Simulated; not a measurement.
Level of theory: DFT PBE, scalar-relativistic, plane waves, PAW. Settings: cutoff 420 eV, Γ-centred meshes spaced at most about 0.3 Å⁻¹, and about 0.25 Å⁻¹ or finer for metals (2π included), Gaussian smearing. No spin polarisation.

Temperature and zero-point effects are left out.

Question: Which of these relaxed structures of Si2Br3 is the lowest in energy?
A.

```xyz
5
Lattice="-3.1876 3.1876 3.6826 3.1876 -3.1876 3.6826 3.1876 3.1876 -3.6826" Properties=species:S:1:pos:R:3 pbc="T T T"
Si    0.0000    0.0000    6.1993
Si    0.0000    0.0000    1.1660
Br    0.0000    3.1876    0.0000
Br    3.1876    0.0000    0.0000
Br    0.0000    0.0000    3.6826
```

B.

```xyz
5
Lattice="7.6104 0.0000 0.0000 -3.8052 6.5908 0.0000 0.0000 0.0000 3.5669" Properties=species:S:1:pos:R:3 pbc="T T T"
Si    0.0000    4.3939    1.7834
Si    3.8052    2.1969    1.7834
Br    3.8052    0.0000    0.0000
Br   -1.9026    3.2954    0.0000
Br    1.9026    3.2954    0.0000
```

C.

```xyz
5
Lattice="4.3648 0.0000 0.0000 -2.1824 3.7800 0.0000 0.0000 0.0000 9.4045" Properties=species:S:1:pos:R:3 pbc="T T T"
Si    2.1824    1.2600    4.7022
Si    0.0000    2.5200    0.0000
Br    0.0000    0.0000    6.3544
Br    0.0000    0.0000    3.0500
Br    2.1824    1.2600    0.0000
```

Answer: B. The next of these, C, lies 242 meV/atom higher. Forms: B P6/mmm; C P-6m2; A I4/mmm. Counting Br atoms around Si (those within 1.25 times the shortest such distance or 1.15 times the sum of covalent radii, 1.27 where that leaves under three; the shortest distance is added where it exceeds 1.18 times the sum of covalent radii; a slash parts the counts of unlike sites): B has Si 6 from 2.8 Å; C has Si 3/6 from 3.0 Å; A has Si 1. A holds Si–Si pairs (shortest 2.33 Å) (bonds between like non-metal atoms; other contacts aren't counted). All come from invented guesses. The lowest form computed isn't among them: it has the corundum type, space group R-3c (No. 167), 27.7 Å³/atom and lies 68 meV/atom below the best shown. Even the lowest of the cells shown lies +0.13 eV/atom against the elements.

No dispersion correction is applied, so the spacing and binding between layers, chains or molecules are poorly described (P-6m2, I4/mmm), and this can change margins and order among such cells. In P6/mmm, P-6m2, I4/mmm an odd number of electrons in the primitive cell allows no gap without spin; a larger cell or a magnetic state could open one. Cells relaxed within their symmetry can be saddle points. Some candidate types were left out of the draw beforehand, so a known form may be missing.
